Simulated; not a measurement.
AlGaN2, ordered on the wurtzite lattice with 8 atoms a cell, 8 atoms and 52 valence electrons in a cell of about 87 Å³, was run 7 times in a PAW code, each time on 4 threads of Arm Neoverse V1 (shared host). The times are single readings and vary with the host's load.

```csv
run,k mesh,irreducible k,cutoff (eV),plane waves,bands,SCF iterations,wall time,peak host memory (GiB)
"relaxation, PBE",8×8×6,114,420,1761,34,61,66 s,0.6
"relaxation, r2SCAN",8×8×6,114,500,2223,34,30,?,?
"bands, PBE",8×8×6,114,420,1689,32,7,?,?
"single point, r2SCAN",8×8×6,114,500,2223,32,8,20 s,0.84
"single point, HSE06",6×6×4,47,420,1689,32,15,?,?
"single point, PBE+SOC",8×8×6,114,420,1689,64,10,78 s,1.5
"single point, PBE0",6×6×4,47,420,1689,32,13,3.3 min,3.5
```

Question: Estimate the missing times and memories.

Answer:
```json
{"run": "bands, PBE", "wall time": "13 s", "peak host memory (GiB)": "0.54"}
{"run": "relaxation, r2SCAN", "wall time": "67 s", "peak host memory (GiB)": "0.91"}
{"run": "single point, HSE06", "wall time": "3.4 min", "peak host memory (GiB)": "3.5"}
```

Only the levels marked +SOC include spin-orbit coupling.
